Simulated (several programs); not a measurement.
**Many methods on one cell: GeSnHH (chair-type functionalised monolayer)**

GeSnHH (chair-type functionalised monolayer), relaxed with r2SCAN in the unnamed code, was computed with several methods. The sheet's in-plane cell has a = 4.340 Å, b = 4.340 Å (γ = 120.0°), and its outermost atoms lie 4.04 Å apart along the normal. Around Ge lie 1 H at 1.54 Å and 3 Sn at 2.62 Å; around Sn lie 1 H at 1.72 Å and 3 Ge at 2.62 Å; around H lie 1 Ge at 1.54 Å; around H lie 1 Sn at 1.72 Å. (Calculated; spin-unpolarised; the phase may be known or hypothetical.)

```yaml
crystal:
  lattice:
    - [4.34041, 0.00000, 0.00000]
    - [-2.17021, 3.75891, 0.00000]
    - [0.00000, 0.00000, 31.86627]
  atoms:
    - { symbol: Ge, position: [0.33333, 0.66667, 0.32603] }
    - { symbol: Sn, position: [0.66667, 0.33333, 0.30158] }
    - { symbol: H, position: [0.33333, 0.66667, 0.37424] }
    - { symbol: H, position: [0.66667, 0.33333, 0.24757] }
```
The sheet repeats along a and b alone.

Gaps and times are for a single point on this cell. Times are rough, from shared hosts (Arm Neoverse V2; Intel Xeon Platinum 8375C CPU @ 2.90GHz), and each method has its own mesh and cell size. A dagger marks a closed or tiny gap in a crystal that DFT finds insulating: a failure of the method or a wrong SCF state. PM6 (MOPAC), PM7 (MOPAC), GFN1-xTB (tblite), GFN2-xTB (tblite) treat a cluster of cells at its zone centre, which samples few k points: where these miss a band edge, the gap comes out too large for that reason alone. Gaps from k meshes are read at a limited set of points (mesh, symmetry points, PBE's band edges), so each method's own least gap may be somewhat smaller. xTB and the PM methods were fitted mostly to molecules, and can miss a solid's gap by electronvolts. Minimal bases can be far off for gaps. Times of the plane-wave rungs are withheld (a dash), since they come from other jobs, hosts and meshes; the meshes of hybrids and Hartree-Fock don't converge their gaps to the digits shown. GLLB-SC's gap includes the derivative discontinuity. d marks a direct gap, i an indirect one (no mark: not told apart), a dash a value that wasn't computed or didn't pass its checks.

```tsv
method	kind	gap (eV)	atoms computed	processor time
PM6 (MOPAC)	semi-empirical	6.90	cluster	–
PM7 (MOPAC)	semi-empirical	6.82	cluster	–
GFN1-xTB (tblite)	tight binding	0.00†	cluster	–
GFN2-xTB (tblite)	tight binding	0.00†	cluster	–
PBE/single zeta (GPAW)	small basis	0.96 d	4	–
light PBE (260 eV, its own mesh)	light plane-wave	0.76 d	4	4.4 s
LDA	semilocal	0.64 d	4	–
PBE	semilocal	0.78 d	4	–
GLLB-SC (GPAW)	model potential	1.32	4	–
r2SCAN	semilocal	1.06 d	4	–
PBE+SOC	semilocal	0.64 d	4	–
PBE0	hybrid	2.02 d	4	–
HSE06	hybrid	1.42 d	4	–
r2SCAN0	hybrid	2.14 d	4	–
LC-ωPBE	hybrid	5.59 d	4	–
HSE06+SOC	hybrid	1.26 d	4	–
```

Against HSE06 (1.42 eV) and with closed or daggered gaps left aside, the nearest gap at the points sampled is that of GLLB-SC (GPAW) (-0.10 eV) and the farthest that of PM6 (MOPAC) (+5.48 eV). HSE06 is only a yardstick of convenience, and nearness to it can be luck.

Only the rows marked +SOC include spin-orbit coupling.
